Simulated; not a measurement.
**SnGe3O8: rattling a relaxed structure**

The structure comes from a generated guess, relaxed at this level; another structure or a mixture of phases may lie lower.

All numbers below come from DFT PBE, scalar-relativistic, plane waves, PAW. Cutoff 420 eV; k points 6×6×6 on the computed 12-atom cell (Γ-centred); Gaussian smearing, width 0.02 eV; no spin polarisation.

The cell below (12 atoms, space group Cmmm (No. 65)) is relaxed within its symmetry.

```
Sn Ge O
1.0
     3.20962   -3.25584    0.00000
     3.20962    3.25584    0.00000
     0.00000    0.00000    5.99255
Sn Ge O
1 3 8
Cartesian
  0.0000 0.0000 0.0000
  3.2096 0.0000 1.5383
  3.2096 0.0000 4.4542
  0.0000 0.0000 2.9963
  1.2780 0.0000 1.5939
  1.2780 0.0000 4.3987
  5.1413 0.0000 1.5939
  5.1413 0.0000 4.3987
  3.2096 -1.1806 0.0000
  3.2096 -1.2591 2.9963
  3.2096 1.1806 0.0000
  3.2096 1.2591 2.9963
```

For the test it was strained at random (σ = 1.5 % a component), the atoms were moved at random (σ = 0.10 Å), and all was relaxed again on a coarse 4×4×2 mesh (in the run’s order of axes) with 0.10 eV smearing, with no symmetry imposed.

Problem. Does it come back?

Solution. It returns, within 1 meV/atom of the unmoved cell on that mesh and with the same symmetry when read at 0.1 Å (P2/m at 0.01 Å, so small strains and shifts remain). No instability shows in this cell; modes of other wave vectors, which need another repeat, aren't tested.

Wall time of the runs with 12 atoms in the input, where recorded: PBE single point, 16 s; PBE cell relaxation (2 runs), 3.4 to 4.7 min each. They ran on one thread of Intel Xeon at 2.5 GHz (Skylake/Cascade Lake). Launch command: `dft run input.yaml --threads 1 --pin off --max-ram 2560MiB --backend cpu --events-out ev --progress --plain --runs-dir out`. Each time covers all that its run computed. The hosts were shared with other jobs. The program was a development build.
